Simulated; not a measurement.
**ReSe₂: frozen-core PAW against all-electron methods**

```yaml
crystal:
  lattice:
    - [0.00000, 3.04288, 3.04288]
    - [3.04288, 0.00000, 3.04288]
    - [3.04288, 3.04288, 0.00000]
  atoms:
    - { symbol: Re, position: [0.00000, 0.00000, 0.00000] }
    - { symbol: Se, position: [0.25000, 0.25000, 0.25000] }
    - { symbol: Se, position: [0.75000, 0.75000, 0.75000] }
```

Atoms are numbered in the order listed.

The cell was built from the fluorite type and relaxed in the same program, and has space group Fm-3m; it needn't be a known or the stable phase.

Spin polarisation is left out, and whether a magnetic state lies lower isn't shown here.

Spin–orbit coupling is left out, though it moves levels of the heavy atoms by tenths of an eV or more.

All numbers are computed: DFT, PBE, PAW with the program's default frozen-core files, scalar-relativistic; DFT, PBE, all-electron LAPW, scalar-relativistic.

For PAW: a Γ-centred 10×10×10 k mesh, Fermi–Dirac smearing of 0.03 eV, cutoff 420 eV, no spin polarisation. LAPW targets a basis error of 0.5 meV/atom. The runs share mesh, smearing and spin set-up. Plane-wave (PAW) pressures include the program's estimate of the Pulay term.

Stress and pressure are positive in compression.

Levels count from the Fermi level.

PAW results:

```tsv
quantity	PAW
pressure (GPa)	0.03
highest filled level at Γ (eV)	-0.236
lowest empty level at Γ (eV)	4.085
highest filled level at K (eV)	-0.140
lowest empty level at K (eV)	0.615
highest filled level at X (eV)	-0.302
lowest empty level at X (eV)	1.284
```

Q: What does full-potential LAPW give for the same quantities?

A: 
| quantity | LAPW |
| --- | --- |
| pressure (GPa) | 0.04 |
| highest filled level at Γ (eV) | -0.235 |
| lowest empty level at Γ (eV) | 4.087 |
| highest filled level at K (eV) | -0.140 |
| lowest empty level at K (eV) | 0.616 |
| highest filled level at X (eV) | -0.302 |
| lowest empty level at X (eV) | 1.286 |

Time and hardware: of two timed runs behind this (inputs of 3 atoms), the shorter took 21 s of wall time and the longer 38 s, on one thread of Intel Xeon Platinum 8559C (Emerald Rapids). Launch command: `dft run input.yaml --threads 1 --pin off --max-ram 3072MiB --backend cpu --events-out ev --progress --plain --runs-dir out`. The hosts were shared with other jobs. The program was a development build.
